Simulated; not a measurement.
Here is an unrelaxed guess for Ga₃BSb₄.

```cif
data_structure
_symmetry_space_group_name_H-M 'P-43m'
_symmetry_Int_Tables_number 215
_cell_length_a 5.6851
_cell_length_b 5.6851
_cell_length_c 5.6851
_cell_angle_alpha 90.000
_cell_angle_beta 90.000
_cell_angle_gamma 90.000
_cell_volume 183.75
loop_
_atom_site_label
_atom_site_type_symbol
_atom_site_symmetry_multiplicity
_atom_site_Wyckoff_symbol
_atom_site_fract_x
_atom_site_fract_y
_atom_site_fract_z
_atom_site_occupancy
Ga1 Ga 3 c 0.00000 0.50000 0.50000 1
B1 B 1 a 0.00000 0.00000 0.00000 1
Sb1 Sb 4 e 0.75000 0.75000 0.25000 1
```

Theory: DFT PBE, scalar-relativistic, plane waves, PAW. Settings: cutoff 420 eV, Γ-centred mesh 4×4×4 on the computed 8-atom cell, Gaussian smearing of 0.10 eV; no spin polarisation.

Formation energies are uncorrected and refer to the elements' standard structures at the same level.

Question: Estimate its pressure, forces and energy as it stands.

Answer: The pressure is 13.5 GPa (it wants to expand), the largest force is 2.67 eV/Å, and the energy is +0.32 eV/atom against the elements. The shortest distance is 2.46 Å.

Question: How much does it gain on relaxing, and where does it end?

Answer: Relaxing gains about 0.26 eV/atom (the start's value is from the coarse mesh, so the gain is rough) in 9 ionic steps and ends at +0.06 eV/atom on the finer mesh. The symmetry stays P-43m (No. 215). The volume per atom grows by 16.3 %, from 23.0 to 26.7 Å³. The shortest distance goes from 2.46 Å (B–Sb and Ga–Sb) to 2.38 Å (B–Sb). Conventional cell: a = 5.979 Å. Ga is surrounded by 4 Sb at 2.67 Å; B is surrounded by 4 Sb at 2.38 Å; Sb has 1 B at 2.38 Å and 3 Ga at 2.67 Å.

The last run used a 6×6×6 mesh for its 8-atom cell and Gaussian smearing of 0.10 eV. Spin–orbit coupling, which can matter for Sb, is left out. The relaxation can't lower the symmetry of the start. A structure relaxed within its symmetry needn't be a true minimum.

Wall time of the runs with 8 atoms in the input, where recorded: PBE single point, 4.5 s; PBE cell relaxation (2 runs), 28 to 47 s each. They ran on one thread of Intel Xeon 6975P-C (Granite Rapids). Launch command: `dft run input.yaml --threads 1 --pin off --max-ram 2560MiB --backend cpu --events-out ev --progress --plain --runs-dir out`. This isn't a like-for-like benchmark. The hosts were shared with other jobs. The program was a development build.
